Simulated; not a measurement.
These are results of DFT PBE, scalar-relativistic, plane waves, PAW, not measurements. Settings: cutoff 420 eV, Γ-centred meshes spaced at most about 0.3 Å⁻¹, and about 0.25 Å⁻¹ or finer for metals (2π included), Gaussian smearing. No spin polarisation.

Each guess is relaxed in cell and atoms at zero pressure, on a coarse mesh first where it starts far from rest and then on a converged one. The steps can't lower the symmetry of the start, but it can rise. Energies are static (0 K, no zero-point motion).

Two unrelaxed guesses for Nb₂SiB₂:

Guess 1.

```xyz
5
Lattice="3.9302 0.0000 0.0000 -1.9651 3.4037 0.0000 0.0000 0.0000 5.3676" Properties=species:S:1:pos:R:3 pbc="T T T"
Nb    0.0000    2.2691    2.6838
Nb    1.9651    1.1345    2.6838
Si    0.0000    0.0000    0.0000
B     0.0000    2.2691    0.0000
B     1.9651    1.1345    0.0000
```

Guess 2.

```xyz
5
Lattice="3.7464 0.0000 0.0000 -1.8732 3.2444 0.0000 0.0000 0.0000 5.9061" Properties=species:S:1:pos:R:3 pbc="T T T"
Nb    0.0000    2.1630    1.5368
Nb    1.8732    1.0815    4.3693
Si    0.0000    0.0000    0.0000
B     0.0000    2.1630    3.8047
B     1.8732    1.0815    2.1014
```

Question: Where do they end, and which end is lower?

Answer: Guess 2 ends lower, by 1.20 eV/atom. Guess 1: P6/mmm at 14.4 Å³/atom → P6/mmm at 14.6 Å³/atom; Guess 2: P-3m1 at 14.4 Å³/atom → P-3m1 at 13.2 Å³/atom. Counting B or Si atoms around Nb (for each partner element, those within 1.25 times its shortest distance or 1.15 times the sum of covalent radii, where it is the nearest in units of that sum or under 1.3; a plus sign parts groups by distance over the sum of covalent radii), the end of guess 1 has Nb 2+6 and the end of guess 2 has Nb 8. End of guess 1. Conventional cell: a = 4.297 Å, c = 4.562 Å. Around Nb lie 2 B at 2.28 Å, 3 Nb at 2.48 Å, 6 B at 3.37 Å and 6 Si at 3.37 Å; around Si lie 6 B at 2.48 Å; B has 2 Nb at 2.28 Å, 3 B at 2.48 Å and 3 Si at 2.48 Å. End of guess 2. Conventional cell: a = 4.068 Å, c = 4.618 Å. Nb is surrounded by 5 B at 2.28–2.35 Å and 3 Si at 2.63 Å; Si has 6 B at 2.61 Å and 6 Nb at 2.63 Å; B is surrounded by 5 Nb at 2.28–2.35 Å and 3 Si at 2.61 Å.

Ends held by symmetry can be saddle points. Neither end is the lowest form computed: that has space group I4/mmm (No. 139) and lies 121 meV/atom below the better end. Even the lowest of the cells shown lies +0.08 eV/atom against the elements. Some structure types and database cells were kept out of the candidates from the start, so a known form may be missing.
